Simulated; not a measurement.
What strain does to LaN (zincblende)

LaN in the zincblende structure, relaxed with r2SCAN in a PAW code. Space group F-43m (No. 216), cubic; conventional cell a = 5.605 Å, 22.01 Å³ an atom. La is surrounded by 4 N at 2.43 Å; N is surrounded by 4 La at 2.43 Å.

The axes x, y and z are those of this cell:
```
CELL_PARAMETERS angstrom
0.00000 2.80238 2.80238
2.80238 0.00000 2.80238
2.80238 2.80238 0.00000
ATOMIC_POSITIONS crystal
La 0.00000 0.00000 0.00000
N 0.25000 0.25000 0.25000
```

Unstrained: The PBE gap is indirect, 1.172 eV (X to Γ), below the direct gap of 2.256 eV at X. The r2SCAN gap is indirect, 1.510 eV (X to Γ), below the direct gap of 2.509 eV at X. With HSE06 the valence top lies at X and the conduction bottom at Γ, 2.170 eV higher; the smallest vertical gap, at X, is 3.196 eV. Meshes: PBE 8×8×8, r2SCAN 8×8×8, HSE06 6×6×6. Strains are changes of length per length. After each strain the atoms were relaxed again with r2SCAN within the symmetry that the strain leaves, so tilts or polar shifts that break it weren't tested; points keep the names that they have in the unstrained zone. All values are calculated for a non-magnetic cell, which may be hypothetical.

Changes of the least gap in eV (an overlap counts as a negative gap):

| strain | volume change (%) | space group | PBE | r2SCAN | HSE06 | energy rise, r2SCAN (meV/atom) |
| --- | --- | --- | --- | --- | --- | --- |
| uniaxial -2.22 % along z | -2.2 | I-4m2 | -0.001 | +0.001 | +0.003 | 3.4 |
| epitaxial -1.61 % in the plane normal to [111], free normal strain +1.65 % | -1.6 | R3m | +0.007 | +0.010 | +0.013 | 4.7 |
| biaxial +1.54 % in x and y, z held | +3.1 | I-4m2 | -0.030 | -0.034 | -0.048 | 5.9 |

Uniaxial -2.22 % along z, other directions held. HSE06: the gap goes from 2.170 to 2.173 eV (+0.003 eV). Stress change with r2SCAN, compression positive: xx +1.99, yy +1.99, zz +2.25 GPa.

Epitaxial -1.61 % in the plane normal to [111], free normal strain +1.65 %. HSE06: the gap goes from 2.170 to 2.183 eV (+0.013 eV). Stress change with r2SCAN, compression positive: xx +1.44, yy +1.44, zz +1.44, xy -0.71, xz -0.71, yz -0.71 GPa.

Biaxial +1.54 % in x and y, z held. HSE06: the gap goes from 2.170 to 2.122 eV (-0.048 eV). Stress change with r2SCAN, compression positive: xx -2.71, yy -2.71, zz -2.42 GPa.

The runs are scalar-relativistic, without spin-orbit coupling.

The meshes of the hybrids are coarse, so their gaps aren't converged to the digits shown.

Time and hardware: 15 timed runs behind this (inputs of 2 atoms) took 1.1 to 77 s of wall time each (median 3.5 s), on 2 to 4 threads of Arm Neoverse V1 (where recorded). For example: PBE single point (3 runs), 1.1 to 1.3 s each on 4 threads; PBE band structure, 1.9 s on 2 threads; r2SCAN single point (4 runs), 2.5 to 3.5 s each on 2 to 4 threads; PBE relaxation, 5.8 s on 2 threads; r2SCAN relaxation, 8.4 s on 2 threads; HSE06 single point (4 runs), 34 to 77 s each on 2 to 4 threads. Launch command of the longest: `dft run input.yaml --threads 2 --pin off --max-ram 2211MiB --backend cpu --events-out ev --progress --plain --runs-dir out`. This isn't a like-for-like benchmark. Some hosts were shared, so the times are rough. The program was a development build.
